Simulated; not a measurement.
## Settings compared: MnV2O5

Run with:

```bash
dft run input.yaml --threads 1 --pin off --max-ram 2560MiB --backend cpu --events-out ev --progress --plain --runs-dir out
```

Input:

```yaml
crystal:
  lattice:
    - [-0.065915, 3.621845, 0.025459]
    - [4.614719, -1.897525, -0.006902]
    - [2.560352, -0.093496, -6.218148]
  atoms:
    - { symbol: Mn, position: [0.005476, 0.997637, 0.999237], spin: 4.1 }
    - { symbol: V, position: [0.817961, 0.620847, 0.636898], spin: 0.6 }
    - { symbol: V, position: [0.185042, 0.372186, 0.35549], spin: 1.1 }
    - { symbol: O, position: [0.640331, 0.315113, 0.875793] }
    - { symbol: O, position: [0.329897, 0.683689, 0.108114] }
    - { symbol: O, position: [0.960667, 0.943858, 0.694541] }
    - { symbol: O, position: [0.693607, 0.394513, 0.456843] }
    - { symbol: O, position: [0.307397, 0.603109, 0.573104] }
kpoints:
  mp_grid: { grid: [6, 4, 3], shift: [0.5, 0.0, 0.5] }
magnetization:
  spin_polarized: true
scf:
  occupations: { method: fermi_dirac, width: 0.036 }
hamiltonian:
  pseudopotentials: { kind: paw }
  xc: pbe
  hubbard:
    projectors: all-electron-ortho-atomic
    sites:
      - { species: Mn, l: d, u_eff: 3.66 }
      - { species: V, l: d, u_eff: 1.02 }
total_charge: -2
basis:
  ecutwfc: 420
output:
  forces: true
  stress: true
  eigenvalues: true
```

Origin of the cell: a cell with a point defect, so it need not be a known compound.

Output of this run (shortened):

```
SCF iter   1: F=—  HF=-12544.066462 eV  Δρ=7.69e-2  dr2=2.96e1  dr2_m=4.60e-1  M=5.007 μB ∫|m|=5.173 μB  defer=2
SCF iter   2: F=—  HF=-12541.973519 eV  Δρ=4.83e-2  dr2=1.01e1  dr2_m=7.44e-1  M=6.455 μB ∫|m|=6.596 μB  defer=118
SCF iter   3: F=—  HF=-12541.759114 eV  Δρ=3.28e-2  dr2=3.14e0  dr2_m=3.66e-1  M=6.605 μB ∫|m|=6.716 μB  defer=135
SCF iter   4: F=—  HF=-12541.866021 eV  Δρ=3.28e-2  dr2=4.11e0  dr2_m=2.94e-1  M=6.992 μB ∫|m|=7.152 μB  defer=124
SCF iter   5: F=—  HF=-12541.846404 eV  Δρ=3.19e-2  dr2=2.01e0  dr2_m=1.76e-1  M=6.974 μB ∫|m|=7.187 μB  defer=126
[… 14 lines left out …]
SCF iter  20: F=—  HF=-12541.907822 eV  Δρ=4.15e-5  dr2=5.45e-6  dr2_m=2.45e-7  M=7.000 μB ∫|m|=7.440 μB  defer=175
SCF iter  21: F=—  HF=-12541.907821 eV  Δρ=1.68e-5  dr2=8.14e-7  dr2_m=5.11e-8  M=7.000 μB ∫|m|=7.440 μB  defer=175
SCF iter  22: F=—  HF=-12541.907821 eV  Δρ=1.14e-5  dr2=3.37e-7  dr2_m=2.90e-8  M=7.000 μB ∫|m|=7.440 μB  defer=175
SCF iter  23: F=—  HF=-12541.907821 eV  Δρ=1.43e-5  dr2=4.40e-7  dr2_m=3.72e-8  M=7.000 μB ∫|m|=7.440 μB  defer=175
SCF iter  24: F=-12541.907821 eV  HF=-12541.907821 eV  Δρ=2.53e-6  dr2=2.64e-8  dr2_m=1.00e-9  M=7.000 μB ∫|m|=7.440 μB
SCF 1 converged in 24 iterations: F = -12541.907821 eV  dr2 = 2.64e-8
SCF converged after 24 iterations
Magnetization: 7.0004 μB (40.0002 up, 32.9998 down)
Absolute magnetization: 7.4413 μB (∫|ρ↑−ρ↓|, with the PAW one-centre terms)
Spin contamination: 0.2750 ħ² per cell (⟨S²⟩ above its minimum at these occupations)
Per-site moments (μB) at R_I (Å): [(4.118987, 0.888467), (0.579864, 0.689098), (1.079715, 0.714958), (0.024342, 0.695320), (-0.009668, 0.714958), (-0.008867, 0.689098), (-0.028614, 0.770811), (-0.024730, 0.768022)]
Free energy (F): -12541.907821 eV
Harris-Foulkes:  -12541.907821 eV  (|F-HF|=1.89e-8)
Internal energy: -12541.900292 eV  (E = F + TS)
E sigma→0 (E₀):  -12541.904057 eV
Entropy (-TS):   -0.007529 eV (-0.941 meV/atom)
Fermi energy:    9.502596 eV
--- Per-component energies (eV) ---
  E_band       = -892.679079
  E_kinetic    = 1877.042727
  E_local      = -7409.081155  (includes V_loc(G=0)·N_el)
  E_nonlocal   = 411.115610
  E_hartree    = 3045.141264
  E_xc         = -755.355587
  E_vxc        = -962.222874  (∫ρ·V_xc dr)
  E_hubbard    = 2.473407  (on-site DFT+U / exact-exchange correction)
  E_vhub       = -8.392534  (the Hubbard potential's part of the band-sum identity)
  E_paw        = -4329.802927  (= ΣΔE_a)
  E_vpaw       = -891.433243  (= ΣTr[D̂ρ^β])
  E_aug_tail   = 0.012943  (compensation charges beyond the density's cutoff)
  E_ewald      = -5383.446573
  E_smearing   = -0.007529  (= −TS)
[… 8 lines left out …]
  atom   5  O      0.510885     0.091829     1.320156
  atom   6  O      2.942872     0.140604    -0.162703
  atom   7  O     -2.407051     0.017901     2.732782
  atom   8  O      0.211350    -0.387826     0.244267
  max |Σ_I F_I| component: 2.29e-5 eV/Å
--- Stress (GPa, compression-positive) ---
        5.602727       1.772366       1.966728
        1.772366      -2.852793      -1.439945
        1.966750      -1.439949       1.637815
  P = ⅓ Tr σ = 1.4626 GPa (14.626 kbar)
Occupation matrices written to <dir>
```

The same input was run again with these changes:

1. `scf.convergence.dr2_threshold` default → 1.0e-08; `hamiltonian.dispersion` default → d4
2. `scf.mixing.algorithm` default → anderson; `scf.mixing.beta` default → 0.2; `scf.mixing.ndim` default → 8; `hamiltonian.dispersion` default → d4
3. `kpoints.mp_grid.grid` [6, 4, 3] → [3, 2, 2]; `scf.convergence.dr2_threshold` default → 1.0e-11
4. `kpoints.mp_grid.shift` [0.5, 0.0, 0.5] → [0.5, 0.5, 0.5]; `scf.n_extra_bands` default → 4

```csv
run,end,SCF iterations,P (GPa),max force component (eV/Å),moment (μB),ΔE(σ→0) (meV/atom)
base,converged,24,–,3.140,7.00,0
1,converged,25,–,3.071,7.00,–
2,converged,27,–,3.071,7.00,–
3,converged,33,–,3.228,7.00,1.21
4,converged,27,–,3.156,7.00,0.25
```

Energies are compared only where functional, datasets, charge and starting cell are the same.

Caveats of the base run: charged cell with a uniform background, whose pressure depends on convention; one start, so the magnetic state may not be the lowest; the k mesh is coarse if the cell is a metal.

The base run ran for 46 s on 1 thread of Intel(R) Xeon(R) 6975P-C (Granite Rapids) (shared host), peak memory 0.65 GiB, from the program's own first density.
